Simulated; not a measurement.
An input:

```yaml
crystal:
  lattice:
    - [1.7443222539, 0.0, 0.0]
    - [0.0, 1.7443222539, 0.0]
    - [0.0, 0.0, 1.7443222539]
  atoms:
    - { symbol: C, position: [0.0, 0.0, 0.0] }
hamiltonian:
  xc: lda
  pseudopotentials:
    kind: paw
    paw:
      C: "pseudopotentials/C.paw"
basis:
  ecutwfc: 420
  fft_grid_basis: typed
kpoints:
  mp_grid: { grid: [29, 29, 29], shift: [0, 0, 0] }
magnetization:
  spin_polarized: false
scf:
  occupations: { method: fermi_dirac, width: 0.1 }
```

Output

```
Warning: the record states the generating functional pbe (its physics header spells it `PBE`), which answers neither for hamiltonian.xc's functional nor for the lda family's — results may be inconsistent (PPs are generated against a specific XC)
Engine: dft, x86_64-unknown-linux-gnu
Pseudopotentials: kind: paw
Pseudopotential: C, paw, valence charge 4, recommended cutoff 420 eV (normal) 
Functional definition: SPW92
  exchange = slater_x
  correlation = pw_c
Crystal: 1 atoms, lattice volume = 5.307 Å³
Basis set: ecut = 420 eV, 93 PW (Γ)
Bands: 6, of which v1, the nominal top of the filled ones, is band 2 counted from 1 (1 counted from 0)
Symmetry: 48 space group operations
Space group: Pm-3m (ITA 221), of the structure as read, at distance tolerance 1.7e-5 Å
k-points: 680 of 24389
Non-local potential: C, projectors of the file, l = 0: 2, l = 1: 2, l = 2: 1
PAW form: soft (Blöchl's): semilocal exchange-correlation on the pseudo side does not see the compensation charge
PAW frozen core: C, regenerated for the run's functional, and the local potential with it (the file was generated under x = pbe(κ = 0.804, μ = 0.2195149727645171), c = pbe(β = 0.06672455060314922))
PAW one-centre angular grid: C, 110 points (default); XC on 64 Gauss nodes
Initial density: superposition of atomic densities (neutral atoms: chi_scale 0, normalization atom), corrected by the library's trained network
Initial wavefunctions: pseudopotential atomic-orbital guess
Functional: x = slater, c = lda
SCF iter   1: F=—  HF=-240.365075 eV  |F-HF|=—  |Δ(HF+E_count)|=         —  Δρ=1.31e-2  dr2=3.08e-3  ethr=1.77e-3  ⟨swp⟩=5.0  Hψ=31917  notcnv=0
SCF iter   2: F=—  HF=-240.364175 eV  |F-HF|=—  |Δ(HF+E_count)|=   9.00e-4  Δρ=5.75e-3  dr2=5.28e-4  ethr=7.71e-5  ⟨swp⟩=1.0  Hψ=9520  notcnv=0
SCF iter   3: F=—  HF=-240.364066 eV  |F-HF|=—  |Δ(HF+E_count)|=   1.08e-4  Δρ=4.85e-4  dr2=3.32e-6  ethr=1.32e-5  ⟨swp⟩=1.8  Hψ=4817  notcnv=0
SCF iter   4: F=—  HF=-240.364067 eV  |F-HF|=—  |Δ(HF+E_count)|=   3.33e-7  Δρ=2.23e-5  dr2=1.15e-8  ethr=8.30e-8  ⟨swp⟩=1.1  Hψ=4130  notcnv=0
iter 5 did not close the SCF: its close was put off for the readings that it lacked (scf_convergence_deferred on its scf_iter line)
SCF iter   5: F=-240.364067 eV  HF=-240.364067 eV  |F-HF|=7.13e-12  |Δ(HF+E_count)|=   3.95e-9  Δρ=1.59e-6  dr2=3.03e-11  ethr=2.87e-10  ⟨swp⟩=2.0  Hψ=5184  notcnv=0
SCF iter   6: F=-240.364067 eV  HF=-240.364067 eV  |F-HF|=8.53e-13  |Δ(HF+E_count)|=  3.50e-12  Δρ=1.93e-7  dr2=1.16e-12  ethr=1.00e-12  ⟨swp⟩=1.0  Hψ=11420  notcnv=0
SCF 1 converged in 6 iterations: F = -240.364067 eV  dr2 = 1.16e-12
SCF converged after 6 iterations
Free energy (F): -240.364067 eV
Harris-Foulkes:  -240.364067 eV  (|F-HF|=8.53e-13)
Internal energy: -240.356260 eV  (E = F + TS)
E sigma→0 (E₀):  -240.360164 eV
Entropy (-TS):   -0.007806 eV (-7.806 meV/atom)
Fermi energy:    15.319289 eV
--- Per-component energies (eV) ---
  E_band       = 25.247931
  E_kinetic    = 89.105507
  E_local      = -36.651628  (includes V_loc(G=0)·N_el)
  E_nonlocal   = 27.862091
  E_hartree    = 5.587460
  E_xc         = -47.999635
  E_vxc        = -59.714458  (∫ρ·V_xc dr)
  E_paw        = -90.944319  (= ΣΔE_a)
  E_vpaw       = -6.528506  (= ΣTr[D̂ρ^β])
  E_aug_tail   = 0.000009  (compensation charges beyond the density's cutoff)
  E_ewald      = -187.378577
  E_core_change = 0.062833  (= ΣΔE_core)
  E_smearing   = -0.007806  (= −TS)
  E_closure    = 0.000000  (closes the sum)
  Σ components = -240.364067   (vs F -240.364067, Δ=0.00e0)
```

The run behind this took 0.93 s (wall time) on 2 threads of Intel Xeon 6975P-C (Granite Rapids). The host was shared, so the time is rough. The program was a development build.
